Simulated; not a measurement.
# zigzag BAs nanoribbon (N = 2, H edges): bands by functional and under strain, part 2 of 4

Aim: is the zigzag BAs nanoribbon (N = 2, H edges) a metal or a semiconductor?

DFT PBE, plane waves, PAW; relaxation of a wire's period (the session's first sound run).

So far. Step 2 (The relaxed wire): The cell's length comes to 3.395 Å with no moment.

## Step 3: The perfect wire

This step: DFT PBE, plane waves, PAW; channels and complex bands of a perfect wire.

At the relaxed period the Bloch states of the perfect wire are found at each energy: those that move forward count the open channels, and those that decay describe how a disturbance dies away inside the wire itself. An energy step of 0.035 eV is under the 0.039 eV that the program asks for its thermal average at 300 K.

Contents of input.yaml:

```yaml
crystal:
  lattice:
    - [13.57, 0.0, 0.0]
    - [0.0, 7.0, 0.0]
    - [0.0, 0.0, 3.3953863359]
  atoms:
    - { symbol: H, position: [0.257620015, 0.5, 0.0] }
    - { symbol: B, position: [0.345629496, 0.5, 0.0] }
    - { symbol: As, position: [0.628477059, 0.5, 0.0] }
    - { symbol: H, position: [0.739187223, 0.5, 0.0] }
    - { symbol: As, position: [0.415974822, 0.5, 0.5] }
    - { symbol: B, position: [0.561527007, 0.5, 0.5] }
kpoints:
  mp_grid: { grid: [1, 1, 24] }
  band_path: { path: ["Γ", Z], npoints: 50 }
scf:
  occupations: { method: fermi_dirac, width: 0.05 }
hamiltonian:
  xc: pbe
output:
  transmission:
    e_range: [-2, 2]
    de: 0.035
    kmesh: [1, 1]
    reduced_basis: true
    leads: [[0, 0]]
  dos: { e_range: [-5, 4] }
  write_potential: true
  write_density: true
  volumetric_format: npy
  elf: true
```

On the command line:

```bash
dft run input.yaml --threads 8 --pin off --max-ram 16384MiB --backend cpu --events-out ev --progress --plain --runs-dir out
```

Numbers of over 12 decimals in the logs are rounded to 6 here.

The program printed:

```text
[...]
Crystal: 6 atoms, lattice volume = 322.528 Å³
Basis set: ecut = 420 eV, 6309 PW (Γ)
Bands: 25, of which v1, the nominal top of the filled ones, is band 19 counted from 1 (18 counted from 0)
Symmetry: 4 space group operations
[...]
k-points: 13 of 24
[...]
SCF iter   1: F=—  HF=-10053.897983 eV  |F-HF|=—  |Δ(HF+E_count)|=         —  Δρ=1.65e-3  dr2=2.45e-2  ethr=1.77e-3  ⟨swp⟩=8.2  Hψ=1715  notcnv=0
[...]
SCF iter   8: F=-10053.903245 eV  HF=-10053.903245 eV  |F-HF|=1.03e-8  |Δ(HF+E_count)|=   4.41e-7  Δρ=1.62e-6  dr2=6.62e-9  ethr=2.63e-10  ⟨swp⟩=10.2  Hψ=1136  notcnv=0
SCF 1 converged in 8 iterations: F = -10053.903245 eV  dr2 = 6.62e-9
[...]
NSCF: frozen V_eff on 51 k-points
transmission: 5 of 30 steps passed
transmission: 10 of 30 steps passed
[...]
transmission: 30 of 30 steps passed
WARN: The output density's exchange-correlation potential varies sharply where the density is thin. Do not read a vacuum level from v_tot or v_xc, or from such a field of the output density. On a cell that repeats whose density bears no net charge and no dipole along the vacuum's axis use v_es (v_loc + v_h of the components); under efield.dipole_correction with no amplitude use v_es + v_field, which holds any externa [...]
Second SCF, for the conductance: iteration 1, dr2 6.859e-9 eV
Second SCF, for the conductance: iteration 2, dr2 1.910e-9 eV
transmission: 5 of 30 steps passed
transmission: 10 of 30 steps passed
[...]
transmission: 30 of 30 steps passed
SCF converged after 8 iterations
Free energy (F): -10053.903245 eV
[...]
Internal energy: -10053.903243 eV  (E = F + TS)
E sigma→0 (E₀):  -10053.903244 eV
Entropy (-TS):   -0.000002 eV (-0.000 meV/atom)
Fermi energy:    -1.464707 eV
[...]
--- Band table (eV; the first three rows and the last of 13) ---
  k-point 0: bands = [... 15 lower, -5.1486, -4.6135, -3.9591, -3.7510, 0.8715, 0.9051, 1.3420, 1.6194, ... 2 higher]
  k-point 1: bands = [... 15 lower, -5.1639, -4.6124, -4.0731, -3.7306, 0.8979, 1.0175, 1.3718, 1.6572, ... 2 higher]
  k-point 2: bands = [... 15 lower, -5.1030, -4.6330, -4.3736, -3.6693, 0.8729, 1.3905, 1.4471, 1.7456, ... 2 higher]
  k-point 12: bands = [... 15 lower, -6.0405, -6.0345, -2.8836, -2.1440, -0.7833, -0.0964, 1.3256, 1.8014, ... 2 higher]
--- Transmission ---
  basis      : 831 plane waves across, 5 finite elements along
  points     : 1, standing for a mesh of 1 x 1
  filling    : by a second SCF (2 iterations) under fermi_dirac of width 0.025852 eV on a mesh of 1 x 1 x 46, whose Fermi level is -1.466136 eV
  energies   : 115 from -2.000000 to 1.990000 eV about the Fermi level, 0.035000 eV apart; the leads are filled to 0.000000 eV, and channels, transmission and decay are at -0.005000 eV
  crystal 0  : H2B2As2, at the sites [0, 0], period 3.3954 Å: whole cells are its period
    offset         : up to 0.0000 Å between an atom of the period and one for which it stands
    filled         : 0.3 meV over the level at which it is neutral
    channels       : 0.000000e0 a spin
    conductance    : 2.8751e4 S/m² at 300 K; may be off by some 0.4 % by where its bands' edges are placed, 0.1 % from the distance to neutral
    slowest decay  : 0.1178 /Å at (0.0000, 0.0000)
```

The job ended after 84 s (8 threads of Intel Xeon 6975P-C (Granite Rapids), shared host; peak memory 1.9 GiB).

The column dr2 measures how far the density is from self-consistency, as an energy; F and HF (Harris–Foulkes) agree once it is small.

Numbers from this step:

```yaml
channels_at_the_energy_nearest_the_fermi_level_one_spin: 0
conductance_of_the_lead_as_this_run_defines_it: 3.52e-10 G₀
slowest_decay_in_the_lead_at_the_energy_nearest_the_fermi_level: 0.1178 Å⁻¹
band_gap: 1.197 eV
```

Open channels of the lead, one spin against energy, zero at the Fermi level:

| energy (eV) | open channels of the lead, one spin |
| --- | --- |
| -2.00 | 2 |
| -1.90 | 2 |
| -1.79 | 2 |
| -1.69 | 2 |
| -1.58 | 2 |
| -1.48 | 2 |
| -1.37 | 1 |
| -1.23 | 1 |
| -1.12 | 1 |
| -1.02 | 1 |
| -0.92 | 1 |
| -0.81 | 1 |
| -0.70 | 1 |
| -0.60 | 2 |
| -0.49 | 0 |
| -0.39 | 0 |
| -0.28 | 0 |
| -0.18 | 0 |
| -0.07 | 0 |
| -0.01 | 0 |
| 0.07 | 0 |
| 0.17 | 0 |
| 0.28 | 0 |
| 0.38 | 0 |
| 0.48 | 0 |
| 0.59 | 0 |
| 0.69 | 1 |
| 0.80 | 1 |
| 0.91 | 1 |
| 1.01 | 1 |
| 1.11 | 1 |
| 1.22 | 1 |
| 1.36 | 1 |
| 1.47 | 2 |
| 1.57 | 2 |
| 1.68 | 2 |
| 1.78 | 2 |
| 1.89 | 2 |
| 1.99 | 2 |

The slowest values at each energy, most degenerate partners merged, listed up to 1.5 1/Å. The Im kz of the slowest decaying states by energy, zero at the Fermi level:

| energy (eV) | decay 1 (Å⁻¹) | decay 2 (Å⁻¹) | decay 3 (Å⁻¹) | decay 4 (Å⁻¹) |
| --- | --- | --- | --- | --- |
| -2.000 | 0.148 | 0.245 | 0.618 | 0.664 |
| -1.790 | 0.171 | 0.250 | 0.624 | 0.663 |
| -1.615 | 0.187 | 0.254 | 0.627 | 0.661 |
| -1.405 | 0.0211 | 0.202 | 0.257 | 0.628 |
| -1.195 | 0.0767 | 0.214 | 0.259 | 0.627 |
| -0.985 | 0.0865 | 0.224 | 0.260 | 0.625 |
| -0.810 | 0.0729 | 0.230 | 0.260 | 0.621 |
| -0.600 | 0.236 | 0.259 | 0.615 | 0.632 |
| -0.390 | 0.0942 | 0.240 | 0.257 | 0.608 |
| -0.215 | 0.112 | 0.242 | 0.255 | 0.600 |
| -0.005 | 0.118 | 0.242 | 0.253 | 0.590 |
| 0.205 | 0.110 | 0.239 | 0.251 | 0.578 |
| 0.415 | 0.0853 | 0.233 | 0.249 | 0.565 |
| 0.590 | 0.0186 | 0.226 | 0.247 | 0.552 |
| 0.800 | 0.0619 | 0.217 | 0.244 | 0.536 |
| 1.010 | 0.0729 | 0.206 | 0.239 | 0.517 |
| 1.185 | 0.061 | 0.195 | 0.235 | 0.500 |
| 1.395 | 0.179 | 0.228 | 0.477 | 0.491 |
| 1.605 | 0.161 | 0.219 | 0.451 | 0.467 |
| 1.815 | 0.138 | 0.209 | 0.420 | 0.442 |

The electronic bands at the labelled points (eV, zero at the Fermi level):

| point | band 16 | band 17 | band 18 | band 19 | band 20 | band 21 | band 22 | band 23 |
| --- | --- | --- | --- | --- | --- | --- | --- | --- |
| Γ | -3.68 | -3.15 | -2.49 | -2.29 | 2.34 | 2.37 | 2.81 | 3.08 |
| halfway | -4.51 | -3.52 | -3.00 | -1.57 | 1.81 | 2.76 | 3.81 | 3.88 |
| Z | -4.58 | -4.57 | -1.42 | -0.68 | 0.68 | 1.37 | 2.79 | 3.27 |

ELF in the ca plane at fractional y = 0.500, with atoms of H and B and As within 0.2 Å of it. It is the smooth field of the valence electrons, not physical close to the nuclei.

Ten even steps from '0' (0.00 × 1e-1) to '9' (10.00 × 1e-1), each cell a mean:
```
00000000000000000
00000000000000000
21100000000000011
77653100000013567
99997410000147999
99999620000269999
99997410000147999
55654321001234565
11246665445666421
23468885335888643
44567752002577654
00124577777754210
00124566666654210
34555542112455554
45788753223578875
01477765445677741
88775421111245778
99998510000158999
99999620000269999
99997400000047999
87752000000002577
22100000000000012
00000000000000000
00000000000000000
```
Columns run along c (3.4 Å), rows up along a (13.6 Å). Atoms in or near the plane, at fractional coordinates: H at (0.00, 0.26), B at (0.00, 0.35), As at (0.00, 0.63), H at (0.00, 0.74), As at (0.50, 0.42), B at (0.50, 0.56).

Electrostatic potential energy in the ca plane at fractional y = 0.500, with atoms of H and B and As within 0.2 Å of it. With pseudopotentials it is smooth inside the atoms' cores, unlike the true potential.

Ten even steps from '_' (-44 eV) to '@' (3 eV), each cell a mean:
```
@@@@@@@@@@@@@@@@@@@@@@@@@@@@@@@@@@
@@@@@@@@@@@@@@@@@@@@@@@@@@@@@@@@@@
@@@@@@@@@@@@@@@@@@@@@@@@@@@@@@@@@@
@@@@@@@@@@@@@@@@@@@@@@@@@@@@@@@@@@
@@@@@@@@@@@@@@@@@@@@@@@@@@@@@@@@@@
==++%%@@@@@@@@@@@@@@@@@@@@@@@@%%++
::--##%%@@@@@@@@@@@@@@@@@@@@%%##--
****++**##%%@@@@@@@@@@@@%%##**++**
@@@@@@++++##%%%%%%%%%%%%##++++@@@@
%%%%##++++**++--::::--++**++++##%%
****######**::________::**######**
@@@@@@@@%%%%##++====++##%%%%@@@@@@
@@@@@@%%%%##**++****++**##%%%%@@@@
%%%%%%%%**++##@@@@@@@@##++**%%%%%%
--==++****++**%%%%%%%%**++****++==
______==######********######==____
::--++##%%@@@@@@@@@@@@@@@@%%##++--
__::##@@@@@@@@@@@@@@@@@@@@@@@@##::
####@@@@@@@@@@@@@@@@@@@@@@@@@@@@##
@@@@@@@@@@@@@@@@@@@@@@@@@@@@@@@@@@
@@@@@@@@@@@@@@@@@@@@@@@@@@@@@@@@@@
@@@@@@@@@@@@@@@@@@@@@@@@@@@@@@@@@@
@@@@@@@@@@@@@@@@@@@@@@@@@@@@@@@@@@
@@@@@@@@@@@@@@@@@@@@@@@@@@@@@@@@@@
```
Columns run along c (3.4 Å; values clipped at the 3rd and 97th percentile), rows up along a (13.6 Å). Atoms in or near the plane, at fractional coordinates: H at (0.00, 0.26), B at (0.00, 0.35), As at (0.00, 0.63), H at (0.00, 0.74), As at (0.50, 0.42), B at (0.50, 0.56).

Valence density in the ca plane at fractional y = 0.500, with atoms of H and B and As within 0.2 Å of it. It is the smooth field of the valence electrons, not physical close to the nuclei.

Values in e/Å³, 24 rows by 14 columns, each cell a mean:
```
 0  0  0  0  0  0  0  0  0  0  0  0  0  0
 0  0  0  0  0  0  0  0  0  0  0  0  0  0
 0  0  0  0  0  0  0  0  0  0  0  0  0  0
 0  0  0  0  0  0  0  0  0  0  0  0  0  0
 0  0  0  0  0  0  0  0  0  0  0  0  0  0
 1  0  0  0  0  0  0  0  0  0  0  0  0  0
 1  1  0  0  0  0  0  0  0  0  0  0  1  1
 3  2  1  0  0  0  0  0  0  0  0  0  1  2
23 14  5  1  1  0  0  0  0  0  1  2  6 16
11  7  3  1  1  1  1  1  1  1  1  1  3  8
 1  0  0  1  1  1  1  0  1  1  1  1  0  0
 0  0  0  0  0  1  1  1  1  1  0  0  0  0
 0  0  0  0  0  1  2  2  2  1  0  0  0  0
 0  0  0  1  1  6 15 21 14  4  1  1  0  0
 1  1  1  1  1  4 10 13  9  3  1  1  1  1
 0  1  1  1  1  1  1  1  1  1  1  1  1  1
 1  1  1  0  0  0  0  0  0  0  0  0  1  1
 2  1  1  0  0  0  0  0  0  0  0  0  1  1
 0  0  0  0  0  0  0  0  0  0  0  0  0  0
 0  0  0  0  0  0  0  0  0  0  0  0  0  0
 0  0  0  0  0  0  0  0  0  0  0  0  0  0
 0  0  0  0  0  0  0  0  0  0  0  0  0  0
 0  0  0  0  0  0  0  0  0  0  0  0  0  0
 0  0  0  0  0  0  0  0  0  0  0  0  0  0
```
Columns run along c (3.4 Å), rows up along a (13.6 Å). Atoms in or near the plane, at fractional coordinates: H at (0.00, 0.26), B at (0.00, 0.35), As at (0.00, 0.63), H at (0.00, 0.74), As at (0.50, 0.42), B at (0.50, 0.56).

By hand: a barrier of this wire, of length L, would pass T ∝ exp(−2κL) at this energy; with κ = 0.118 Å⁻¹ one decade takes ln 10 / (2κ) = 9.77 Å.

At the computed energy nearest the Fermi level there are 0 channels a spin, and the thermal average gives 3.5e-10 G₀; the gap is 1.20 eV.

## Step 4: Levels at the same atoms, level LDA, cutoff 420 eV

This step: DFT LDA, plane waves, PAW; bands of a perfect wire at the PBE geometry.

The atoms stay at the PBE geometry and the functional changes. At fixed atoms LDA and the gradient-corrected functionals usually give like bands; this run checks that. Against the first PBE run of this kind, the mesh along the wire has 18 points against 24.

input.yaml, the sections that differ from step 3:

```yaml
kpoints:
  mp_grid: { grid: [1, 1, 18] }
  band_path: { path: ["Γ", Z], npoints: 50 }
hamiltonian:
  xc: lda
# crystal, scf: as in step 3
# output: removed
```

The program printed:

```text
[...]
Crystal: 6 atoms, lattice volume = 322.528 Å³
Basis set: ecut = 420 eV, 6309 PW (Γ)
Bands: 25, of which v1, the nominal top of the filled ones, is band 19 counted from 1 (18 counted from 0)
Symmetry: 4 space group operations
[...]
k-points: 10 of 18
[...]
SCF iter   1: F=—  HF=-9875.408463 eV  |F-HF|=—  |Δ(HF+E_count)|=         —  Δρ=4.69e-3  dr2=1.01e-1  ethr=1.77e-3  ⟨swp⟩=7.9  Hψ=1335  notcnv=0
[...]
SCF iter   8: F=-9875.388531 eV  HF=-9875.388531 eV  |F-HF|=1.18e-7  |Δ(HF+E_count)|=   8.24e-7  Δρ=3.06e-6  dr2=3.29e-8  ethr=2.63e-10  ⟨swp⟩=10.6  Hψ=868  notcnv=0
SCF 1 converged in 8 iterations: F = -9875.388531 eV  dr2 = 3.29e-8
[...]
SCF converged after 8 iterations
Free energy (F): -9875.388531 eV
[...]
Internal energy: -9875.388528 eV  (E = F + TS)
E sigma→0 (E₀):  -9875.388529 eV
Entropy (-TS):   -0.000003 eV (-0.000 meV/atom)
Fermi energy:    -1.675534 eV
[...]
--- Band table (eV; the first three rows and the last of 10) ---
  k-point 0: bands = [... 15 lower, -5.3402, -4.7256, -4.1487, -3.9484, 0.6454, 0.6622, 1.1819, 1.5387, ... 2 higher]
  k-point 1: bands = [... 15 lower, -5.3491, -4.7314, -4.3440, -3.9120, 0.6502, 0.8989, 1.2363, 1.5977, ... 2 higher]
  k-point 2: bands = [... 15 lower, -5.2409, -4.8805, -4.7287, -3.8035, 0.6038, 1.2706, 1.5635, 1.7261, ... 2 higher]
  k-point 9: bands = [... 15 lower, -6.2417, -6.1235, -3.0758, -2.3417, -1.0090, -0.3027, 1.1483, 1.5101, ... 2 higher]
```

Wall time 2.1 s (8 threads); peak memory 0.79 GiB; 14 s of CPU time.

Numbers from this step:

```yaml
band_gap: 1.168 eV
```

The electronic bands at the labelled points (eV, zero at the Fermi level):

| point | band 16 | band 17 | band 18 | band 19 | band 20 | band 21 | band 22 | band 23 |
| --- | --- | --- | --- | --- | --- | --- | --- | --- |
| Γ | -3.66 | -3.05 | -2.47 | -2.27 | 2.32 | 2.34 | 2.86 | 3.21 |
| halfway | -4.46 | -3.44 | -2.99 | -1.56 | 1.80 | 2.77 | 3.86 | 3.93 |
| Z | -4.57 | -4.45 | -1.40 | -0.67 | 0.67 | 1.37 | 2.82 | 3.19 |

The gap is 1.17 eV, against 1.20 eV under PBE at the relaxed period.

## Step 5: Another level of theory, level PBEsol, cutoff 420 eV

This step: DFT PBEsol, plane waves, PAW; bands of a perfect wire at the PBE geometry.

The atoms stay at the PBE geometry and the functional changes. At fixed atoms LDA and the gradient-corrected functionals usually give like bands; this run checks that. Against the first PBE run of this kind, the mesh along the wire has 18 points against 24.

Edit input.yaml of step 4 so:

```diff
@@ -18,2 +18,2 @@
 hamiltonian:
-  xc: lda
+  xc: pbesol
```

The program printed:

```text
[...]
Crystal: 6 atoms, lattice volume = 322.528 Å³
Basis set: ecut = 420 eV, 6309 PW (Γ)
Bands: 25, of which v1, the nominal top of the filled ones, is band 19 counted from 1 (18 counted from 0)
Symmetry: 4 space group operations
[...]
k-points: 10 of 18
[...]
--- Band table (eV; the first three rows and the last of 10) ---
  k-point 0: bands = [... 15 lower, -5.1736, -4.5905, -3.9796, -3.7933, 0.8040, 0.8621, 1.3627, 1.6855, ... 2 higher]
  k-point 1: bands = [... 15 lower, -5.1959, -4.5952, -4.1775, -3.7569, 0.8491, 1.0622, 1.4139, 1.7522, ... 2 higher]
  k-point 2: bands = [... 15 lower, -5.0875, -4.7250, -4.5864, -3.6483, 0.7997, 1.4514, 1.7340, 1.8892, ... 2 higher]
  k-point 9: bands = [... 15 lower, -6.0819, -6.0092, -2.9228, -2.1860, -0.8323, -0.1348, 1.3052, 1.7363, ... 2 higher]
[key lines of the parts left out:]
SCF converged after 8 iterations
Free energy (F): -9960.286416 eV
Fermi energy:    -1.510509 eV
```

The job ended after 2.1 s (8 threads; peak memory 0.79 GiB).

The electronic bands at the labelled points (eV, zero at the Fermi level):

| point | band 16 | band 17 | band 18 | band 19 | band 20 | band 21 | band 22 | band 23 |
| --- | --- | --- | --- | --- | --- | --- | --- | --- |
| Γ | -3.66 | -3.08 | -2.47 | -2.28 | 2.31 | 2.37 | 2.87 | 3.20 |
| halfway | -4.47 | -3.46 | -3.00 | -1.57 | 1.82 | 2.80 | 3.89 | 3.92 |
| Z | -4.57 | -4.50 | -1.41 | -0.68 | 0.68 | 1.38 | 2.82 | 3.25 |

The gap is 1.19 eV, against 1.20 eV under PBE at the relaxed period.

## Step 6: Another level of theory, level r2SCAN, cutoff 500 eV

This step: DFT r2SCAN, plane waves, PAW; bands of a perfect wire at the PBE geometry.

The atoms stay at the PBE geometry and the functional changes. r2SCAN also reads the kinetic-energy density; it often gives larger moments and wider gaps than PBE, at a higher cost. Against the first PBE run of this kind, the cutoff is 500 eV against 420 and the mesh along the wire has 18 points against 24.

Edit input.yaml of step 5 so:

```diff
@@ -18,2 +18,2 @@
 hamiltonian:
-  xc: pbesol
+  xc: r2scan
```

The program printed:

```text
[...]
Crystal: 6 atoms, lattice volume = 322.528 Å³
Basis set: ecut = 500 eV, 8201 PW (Γ), exchange–correlation on 400×216×100 points (64 copies of the dense FFT grid, shifted against one another)
Bands: 25, of which v1, the nominal top of the filled ones, is band 19 counted from 1 (18 counted from 0)
Symmetry: 4 space group operations
[...]
k-points: 10 of 18
[...]
--- Band table (eV; the first three rows and the last of 10) ---
  k-point 0: bands = [... 15 lower, -5.4425, -4.8934, -4.2056, -3.9850, 1.0427, 1.1094, 1.7783, 2.0853, ... 2 higher]
  k-point 1: bands = [... 15 lower, -5.4562, -4.8945, -4.4117, -3.9465, 1.0937, 1.3113, 1.8751, 2.1314, ... 2 higher]
  k-point 2: bands = [... 15 lower, -5.3414, -4.9911, -4.8751, -3.8315, 1.0355, 1.9247, 2.0124, 2.2733, ... 2 higher]
  k-point 9: bands = [... 15 lower, -6.4428, -6.3785, -3.0626, -2.3262, -0.6785, -0.0256, 1.5626, 2.0666, ... 2 higher]
[key lines of the parts left out:]
SCF converged after 8 iterations
Free energy (F): -10072.326246 eV
Fermi energy:    -1.508874 eV
```

It took 4.3 s on 8 threads; peak memory 1.3 GiB.

The gap is 1.48 eV, against 1.20 eV under PBE at the relaxed period.

## Step 7: Side by side

Times are for 8 threads of Intel Xeon 6975P-C (Granite Rapids), shared host. Results by setting:

| no. | level | band gap (eV) | time | memory (GiB) |
| --- | --- | --- | --- | --- |
| 1 | LDA | 1.168 | 2.1 s | 0.79 |
| 2 | PBEsol | 1.189 | 2.1 s | 0.79 |
| 3 | r2SCAN | 1.478 | 4.3 s | 1.3 |

[end of part 2 of 4]

[Logs are printed without paths, hosts, clocks, repeated set-up lines and the standing remarks that a program may print on its own settings, such as how far it seeks lower states.]

[Hosts, paths, dates, database ids (printed as entryN), source tags and the programs' standing remarks are cut or masked in the printed files.]
